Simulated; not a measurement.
CrN: the effect of starting spin order

The system is CrN.

```
CELL_PARAMETERS angstrom
2.89625 0.00000 0.00000
-1.44812 2.50822 0.00000
0.00000 0.00000 2.82659
ATOMIC_POSITIONS crystal
Cr 0.00000 0.00000 0.00000
N 0.66667 0.33333 0.50000
```

The cell comes from a database or a generator and needn't be the stable form of this composition.

Alike in all runs:

| Item | Value |
| --- | --- |
| Program | unnamed code |
| Task | single point |
| Functional | PBE |
| Potentials or basis | built-in PAW |
| Cutoff | 420 eV (not typed: the program's choice for these potentials) |
| k mesh | 11 × 11 × 9 |
| Occupations | fermi-dirac, width 0.05 eV |

```tsv
starting spin order	spin	starting moments	energy over the lowest run (meV/atom)	final net moment (μB)	final largest site moment (μB)
spin off	no spin polarisation	-	?	?	?
fm	collinear spin, ferromagnetic start	[3.0, 0.0] μB	0.0	0.77	0.81
random	collinear spin, random start	[-1.38, 0.0] μB	0.0	-0.77	0.81
ferromagnetic start, larger moments	collinear spin, ferromagnetic start	[4.5, 0.0] μB	0.0	0.77	0.81
```

Task: What does the run with starting spin order spin off give?

Result: Energy over the lowest run 6.9 meV/atom; final net moment 0.00 μB; final largest site moment 0.00 μB.

Caveats: a cell with one magnetic atom can't hold antiferromagnetic order, which such compounds often take (some runs); the moment fell far below its start of 4.5 μB, so a state of higher moment may lie lower in energy (some runs).

Run times: 4 timed runs behind this (PBE single point; inputs of 2 atoms) needed 0.71 to 3.2 s of wall time each, on 2 threads of Intel Xeon 6975P-C (Granite Rapids). Launch command: `dft run input.yaml --threads 2 --pin off --max-ram 5632MiB --backend cpu --events-out ev --progress --plain --runs-dir out`. The hosts were shared with other jobs. The program was a development build.
